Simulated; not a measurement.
A crystal relaxed with r2SCAN+rVV10 has space group P-3m1 (No. 164) and a = 4.407 Å, c = 5.596 Å.

```
atom  site       x       y       z
  Xx    1a  0.0000  0.0000  0.0000
  Cl    2d  0.3333  0.6667  0.2487
```

The r2SCAN gap is direct at Γ: 5.79 eV. With HSE06 the gap is 6.45 eV and direct, at Γ. Meshes: r2SCAN 6×6×6, HSE06 6×6×4. r2SCAN's ε∞ is 2.6 along x and y, 2.4 along z.

Problem. Which element is Xx?
A. Ba
B. Ca
C. Sr
D. Be

Solution. C. Xx is Sr: SrCl2, CdI2 type. Sr has 6 Cl at 2.90 Å; Cl has 3 Sr at 2.90 Å.

Simulation only: spin-unpolarised, and no claim that this is the phase found in nature.

The runs are scalar-relativistic, without spin-orbit coupling.

The meshes of the hybrids are coarse, so their gaps aren't converged to the digits shown.

Run times: 8 timed runs behind this (inputs of 3 atoms) took 2.2 to 77 s of wall time each (median 16 s), on 2 threads of Arm Neoverse V1. The hosts were shared, so the times are rough. The program was a development build.
